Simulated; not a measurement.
All numbers below come from an electronic-structure code, DFT PBE, scalar-relativistic, plane waves, PAW. Settings: cutoff 420 eV, Γ-centred meshes spaced at most about 0.3 Å⁻¹, and about 0.25 Å⁻¹ or finer for metals (2π included), Gaussian smearing. Collinear spin in cells that started with moments and kept them past the coarse steps, no spin elsewhere.

Temperature and zero-point effects are left out. All come from trial cells, and lower structures may exist.

**Question.** Order these relaxed structures of Al₃CrB by energy, lowest first, with the energy over the lowest of them.
1.

Space group Pm-3m (No. 221). a = 4.194 Å, b = 4.194 Å, c = 4.194 Å, α = 90.00°, β = 90.00°, γ = 90.00°
| atom | site | symmetry | x | y | z |
| --- | --- | --- | --- | --- | --- |
| Al | 3c | 4/mm.m | 0.0000 | 0.5000 | 0.5000 |
| Cr | 1a | m-3m | 0.0000 | 0.0000 | 0.0000 |
| B | 1b | m-3m | 0.5000 | 0.5000 | 0.5000 |

2.

Space group P4/mmm (No. 123). a = 3.274 Å, b = 3.274 Å, c = 7.569 Å, α = 90.00°, β = 90.00°, γ = 90.00°
| atom | site | symmetry | x | y | z |
| --- | --- | --- | --- | --- | --- |
| Al | 2g | 4mm | 0.0000 | 0.0000 | 0.3371 |
| Al | 1a | 4/mmm | 0.0000 | 0.0000 | 0.0000 |
| Cr | 1c | 4/mmm | 0.5000 | 0.5000 | 0.0000 |
| B | 1d | 4/mmm | 0.5000 | 0.5000 | 0.5000 |

3.

Space group P4/mbm (No. 127). a = 5.697 Å, b = 5.697 Å, c = 4.661 Å, α = 90.00°, β = 90.00°, γ = 90.00°
| atom | site | symmetry | x | y | z |
| --- | --- | --- | --- | --- | --- |
| Al | 4g | m.2m | 0.8285 | 0.6715 | 0.0000 |
| Al | 2b | 4/m.. | 0.0000 | 0.0000 | 0.5000 |
| Cr | 2c | m.mm | 0.0000 | 0.5000 | 0.5000 |
| B | 2a | 4/m.. | 0.5000 | 0.5000 | 0.0000 |

4.

Space group C2 (No. 5). a = 7.711 Å, b = 7.676 Å, c = 4.695 Å, α = 90.00°, β = 109.19°, γ = 90.00°
```tsv
atom	site	symmetry	x	y	z
Al	2a	2	0.0000	0.1930	0.0000
Al	4c	1	0.1812	0.5052	0.0637
Al	2a	2	0.0000	0.8540	0.0000
Al	4c	1	0.8198	0.7253	0.4353
Cr	2b	2	0.0000	0.0579	0.5000
Cr	2b	2	0.0000	0.4131	0.5000
B	4c	1	0.7948	0.2601	0.1994
```

**Answer.** 4 (0 meV/atom), 3 (380 meV/atom), 1 (416 meV/atom), 2 (942 meV/atom). Forms: 4 C2, moments up to 1.4 μB; 3 P4/mbm, moments up to 3.4 μB; 1 antiperovskite type, Pm-3m, moments up to 3.5 μB; 2 P4/mmm, moments up to 2.1 μB. Counting Al or Cr atoms around B (for each partner element, those within 1.25 times its shortest distance or 1.15 times the sum of covalent radii, where it is the nearest in units of that sum or under 1.3; the shortest distance is added where it is long for a bond): cell 4 has B 7; cell 3 has B 6; cell 1 has B 6; cell 2 has B 8 from 2.6 Å. Even the lowest lies +0.06 eV/atom against the elements.

The magnetic state reached may not be the lowest. Cells relaxed within their symmetry can be saddle points. The C2 cell of Al3CrB came from shaking the P4/mbm one. Some candidate types were left out of the draw beforehand, so a known form may be missing.

Timing: 4 of the runs behind this (PBE cell relaxation; inputs of 5 to 10 atoms) took 28 s to 9.9 min of wall time each, on one thread of Intel Xeon 6975P-C (Granite Rapids). Launch command: `dft run input.yaml --threads 1 --pin off --max-ram 2560MiB --backend cpu --events-out ev --progress --plain --runs-dir out`. The hosts were shared, and the program was a development build.
